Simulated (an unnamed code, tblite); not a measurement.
TiTeSe: GFN1-xTB, run from Python

These are simulated results from tblite 0.8.0, not measurements. The cell was built from a prototype and was relaxed with r2SCAN in plane waves (unnamed code). It may be hypothetical. It is a single sheet, repeated along a and b, with vacuum along c. All runs are without spin polarisation.

The sheet's in-plane cell has a = 3.683 Å, b = 3.683 Å (γ = 120.0°), and its outermost atoms lie 3.19 Å apart along the normal. Around Ti lie 3 Se at 2.53 Å and 3 Te at 2.80 Å; around Se lie 3 Ti at 2.53 Å; around Te lie 3 Ti at 2.80 Å.

tblite solves periodic systems at the zone centre alone, so the script builds a cluster of 3×3×1 conventional cells (27 atoms), which folds in a coarse mesh of k points.

Input script:

```python
import json
from ase import Atoms
from ase.build import make_supercell
from ase.units import Bohr, GPa, Hartree
from tblite.interface import Calculator

atoms = Atoms(['Ti', 'Se', 'Te'],
              cell=[[3.68315542, 0.0, 0.0], [-1.84157771, 3.18970616, 0.0], [0.0, 0.0, 30.76255399]],
              scaled_positions=[[0.0, 0.0, 0.297293251], [0.333333333, 0.666666667, 0.342122468], [0.666666667, 0.333333333, 0.238274735]],
              pbc=True)
cluster = make_supercell(atoms, [[3, 0, 0], [0, 3, 0], [0, 0, 1]])
calc = Calculator('GFN1-xTB', cluster.numbers, cluster.positions / Bohr, lattice=cluster.cell[:] / Bohr, periodic=cluster.pbc)
calc.set('temperature', 0.02 / Hartree)
calc.set('max-iter', 150)
res = calc.singlepoint()
levels = res.get('orbital-energies') * Hartree
nv = round(res.get('orbital-occupations').sum() / 2)
cells = len(cluster) // len(atoms)
out = {'energy_per_cell': res.get('energy') * Hartree / cells, 'homo': levels[nv - 1], 'lumo': levels[nv],
       'stress': (-res.get('virial') * Hartree / cluster.get_volume() / GPa).tolist(), 'charges': res.get('charges')[:len(atoms)].tolist(), 'electrons': 2 * nv / cells}
json.dump(out, open('results.json', 'w'))
for key, value in out.items():
    print(key, value)
```

Command: `python run.py`.

Output:

```
------------------------------------------------------------
  cycle        total energy    energy error   density error
------------------------------------------------------------
      1     -69.69827186549  -6.9672737E+01   7.5015026E-01
      2     -78.67307280851  -8.9748009E+00   2.8692475E+00
      3     -72.80862608038   5.8644467E+00   1.0808097E+00
      4     -72.48339050797   3.2523557E-01   6.7847936E-01
      5     -74.83234856915  -2.3489581E+00   4.2345264E-01
      6     -76.65424703262  -1.8218985E+00   3.6412234E-01
      7     -76.85869506343  -2.0444803E-01   2.8937170E-01
      8     -76.96284074294  -1.0414568E-01   1.7042913E-01
      9     -77.06574842851  -1.0290769E-01   1.3105326E-01
     10     -77.07590461076  -1.0156182E-02   1.2288160E-01
     11     -77.11289607358  -3.6991463E-02   7.8967398E-02
     12     -77.12076364027  -7.8675667E-03   6.5644069E-02
     13     -77.12217272967  -1.4090894E-03   6.1598272E-02
     14     -77.12868048705  -6.5077574E-03   3.7708760E-02
     15     -77.13084399759  -2.1635105E-03   2.4009817E-02
     16     -77.13200484034  -1.1608427E-03   1.5303000E-02
     17     -77.13209576782  -9.0927484E-05   1.3073646E-02
     18     -77.13271154271  -6.1577489E-04   8.5014556E-03
     19     -77.13302629511  -3.1475239E-04   4.5772283E-03
     20     -77.13305032144  -2.4026333E-05   4.0361632E-03
     21     -77.13303758211   1.2739333E-05   3.9512621E-03
     22     -77.13306112571  -2.3543602E-05   3.4445357E-03
     23     -77.13308210755  -2.0981845E-05   2.9318886E-03
     24     -77.13313187021  -4.9762654E-05   7.7891222E-04
     25     -77.13313442172  -2.5515115E-06   5.0908859E-04
     26     -77.13313573848  -1.3167612E-06   2.8731389E-04
     27     -77.13313615759  -4.1910822E-07   1.2193467E-04
     28     -77.13313621256  -5.4974549E-08   7.1894456E-05
     29     -77.13313623998  -2.7418736E-08   2.9791700E-05
     30     -77.13313624613  -6.1478858E-09   5.0816772E-06
------------------------------------------------------------

energy_per_cell -233.2110606292827
homo -9.439834885410647
lumo -9.381272672899463
stress [[-0.950865637597464, -2.0147766094427716e-06, 2.458866204462989e-08], [-2.014776609526055e-06, -0.9508680454587792, 1.2396552760601425e-08], [2.4588662103480342e-08, 1.2396552746954548e-08, -1.3446924677610201]]
charges [0.006213019824241606, -0.036504966684306236, 0.030310893648169107]
electrons 16.0
```

The cycle table is in hartree for the whole cluster, and the lines after it are in eV (the energy for one cell). The printed stress is in GPa and positive in compression, and the pressure is its mean diagonal, here averaged over the vacuum too.

GFN1-xTB gives a gap of 0.06 eV. On the same cell, plane-wave PBE (unnamed code, 12×12×1 k points and the special points) gives no gap (an overlap of 0.30 eV at the points read) and r2SCAN no gap (an overlap of 0.25 eV at the points read); on shared hosts these took about 22 and 55 core-seconds on the 3-atom cell. Spin-orbit coupling, left out in all these runs, can cut or reorder the gap by tenths of an eV, up to about 1 eV with Pb or Bi.

xTB was fitted mostly to molecules, and a small cluster samples few k points, so gaps, pressures and kinks along a curve can be far from a solid's.

No spin-orbit coupling is included; it can move band edges with weight on the heavy atoms by tenths of an eV.
